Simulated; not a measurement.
Level of theory: DFT PBE, scalar-relativistic, plane waves, PAW. All cells share a 420 eV cutoff and Γ-centred k meshes spaced at most about 0.3 Å⁻¹ (about 0.25 or finer for metals, 2π included). No spin polarisation.

Temperature and zero-point effects are left out.

Two forms of ZnSe4 were relaxed alike.

A. Space group I4/m (No. 87), tetragonal, a = 7.784 Å, c = 4.492 Å. Zn is surrounded by 4 Se at 2.59 Å; Se is surrounded by 2 Se at 2.52 Å and 1 Zn at 2.59 Å.

B. Space group P2_1/m (No. 11), monoclinic, a = 4.047 Å, b = 3.944 Å, c = 18.330 Å, β = 94.7°. Zn has 4 Se at 2.51–2.53 Å and 4 Zn at 2.83 Å; around Se on its first site lie 2 Se at 2.43 Å; Se on its second site is surrounded by 2 Se at 2.43 Å; around Se on its third site lie 2 Se at 2.43 Å; around Se on its fourth site lie 4 Zn at 2.51–2.53 Å.

**Question.** Which is lower in energy, and by how much?

**Answer.** B is lower, by 122 meV/atom. A has space group I4/m (No. 87), 27.2 Å³/atom and no gap on its mesh; B has space group P2_1/m (No. 11), 29.2 Å³/atom and no gap. A and B both hold Se–Se chains. Both come from invented guesses. The lowest form computed isn't among them: it has space group C2 (No. 5), 26.0 Å³/atom and lies 15 meV/atom below the best shown.

Weakly bound directions are ill-defined at this level, which has no dispersion term (P2_1/m), and this can change margins and order among such cells. Cells relaxed within their symmetry can be saddle points. Some candidate types were left out of the draw beforehand, so a known form may be missing.
